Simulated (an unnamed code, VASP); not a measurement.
# Two plane-wave programs on InGaP2

```
Ga P In
1.0
     4.00433    0.00000    0.00000
     0.00000    4.00433    0.00000
     0.00000    0.00000    5.71260
Ga P In
1 2 1
Direct
  0.00000 0.00000 0.00000
  0.00000 0.50000 0.22865
  0.50000 0.00000 0.77135
  0.50000 0.50000 0.50000
```

Alike in both runs: task single point; functional r2SCAN; k mesh 6 × 6 × 4; no spin polarisation.

|  | VASP | unnamed code |
| --- | --- | --- |
| version | VASP 6.6.1 | unnamed code |
| potentials or method | VASP PAW PBE potentials, release 64 (Ga_d, P, In_d) | plane waves, PAW |
| plane-wave cutoff (eV) | 520 | 500 |
| occupations | gaussian, width 0.01 eV | fixed |
| valence electrons in the cell | 36 | 36 |

```tsv
	VASP	unnamed code	unnamed code less VASP
gap on the k mesh at the Fermi level (eV)	1.35	1.36	+0.008
pressure (GPa)	-0.1	0.0	+0.11
rms of the force components (eV/Å)	0.004	0.000	-0.0042
```

Caveats: the PAW data sets were made with another functional, which shifts forces and pressure a little (VASP); spin-orbit coupling is left out, which moves the levels of the heavy elements. r2SCAN opens gaps a little over a GGA but as a rule still falls short of measured ones. A k mesh can miss the band edges.

Cost of the runs:

|  | VASP | unnamed code |
| --- | --- | --- |
| wall time | not given | 11 s |
| run on | 1 core | 2 threads |
| processor | Intel Xeon Platinum 8559C (Emerald Rapids) | Arm Neoverse V1 |
| launch command | `mpirun -np 1 vasp_std > vasp.out` | `dft run input.yaml --threads 2 --pin off --max-ram 2211MiB --backend cpu --events-out ev --progress --plain --runs-dir out` |

Each time is that of a single run on a host shared with other jobs, which can slow it. A run may also have computed things that aren't shown. The unnamed code was a development build.
